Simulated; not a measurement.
## AlHO2: ¹⁷O NMR of the central transition

Cell: a COD entry, ions relaxed with PBE at fixed cell.

```cif
data_AlHO2
_symmetry_space_group_name_H-M 'Pnma'
_symmetry_Int_Tables_number 62
_cell_length_a 9.4253
_cell_length_b 2.8452
_cell_length_c 4.4007
_cell_angle_alpha 90.000
_cell_angle_beta 90.000
_cell_angle_gamma 90.000
loop_
_atom_site_label
_atom_site_type_symbol
_atom_site_symmetry_multiplicity
_atom_site_Wyckoff_symbol
_atom_site_fract_x
_atom_site_fract_y
_atom_site_fract_z
Al Al 4 c 0.8570 0.7500 0.0504
H H 4 c 0.0926 0.7500 0.4126
O9 O 4 c 0.1965 0.7500 0.7011
O13 O 4 c 0.0552 0.7500 0.1964
```

One atom of each set is listed.

The numbers come from a DFT calculation (r2SCAN, plane waves and PAW, scalar-relativistic, 500 eV cutoff, Γ-centred 3×8×5 k-points, Fermi–Dirac smearing 0.02 eV).

¹⁷O has I = 5/2 and Q = -25.58 mb (Pyykkö 2018); at 18.8 T its Larmor frequency is ν₀ = 108.6 MHz. Only the quadrupole interaction is simulated: positions count from each site's isotropic chemical shift, and J coupling is left out, as are shift anisotropy and dipolar coupling, which fast spinning averages.

Simulated pattern of one O site (fast magic-angle spinning, Gaussian broadening 0.02 kHz):

offset (kHz), height and a bar:
```
  -0.4672          0 
  -0.4464          5 #
  -0.4257          9 ###
  -0.4050          9 ###
  -0.3843         10 ###
  -0.3636         14 ####
  -0.3429         28 ########
  -0.3222         33 ##########
  -0.3014         37 ###########
  -0.2807         43 #############
  -0.2600         63 ###################
  -0.2393        100 ##############################
  -0.2186         80 ########################
  -0.1979         72 ######################
  -0.1772         74 ######################
  -0.1564         85 ##########################
  -0.1357         95 ############################
  -0.1150         72 ######################
  -0.0943         60 ##################
  -0.0736         53 ################
  -0.0529         48 ##############
  -0.0321         42 #############
  -0.0114         16 #####
   0.0093          0
```

Task: Which |C_Q| and η does the pattern imply?

Result: The pattern spans 0.433 kHz before broadening and its centre of gravity is at -0.186 kHz, which fixes P_Q; the places of the horns and steps fix η. That gives P_Q = 1.84 MHz, |C_Q| = 1.76 MHz and η = 0.51, the values that the calculation gives site O9 (3 Al at 1.86–1.87 Å; also 3 H at 1.60–2.62 Å). The other sites have |C_Q| = 5.04 MHz. The sign of C_Q can't be read from the pattern.

At O9 V_zz stands upright on the plane through its three neighbours (within 4°).

The largest force is 0.4 eV/Å, so the atoms aren't at the calculated equilibrium and relaxing them would move these values.

The run behind this (16 atoms in its input) took 35 s of wall time on one thread of Arm Neoverse V2. The command was `dft run input.yaml --threads 1 --pin off --max-ram 2560MiB --backend cpu --events-out ev --progress --plain --runs-dir out`. The host was shared, so the time is rough. The program was a development build.
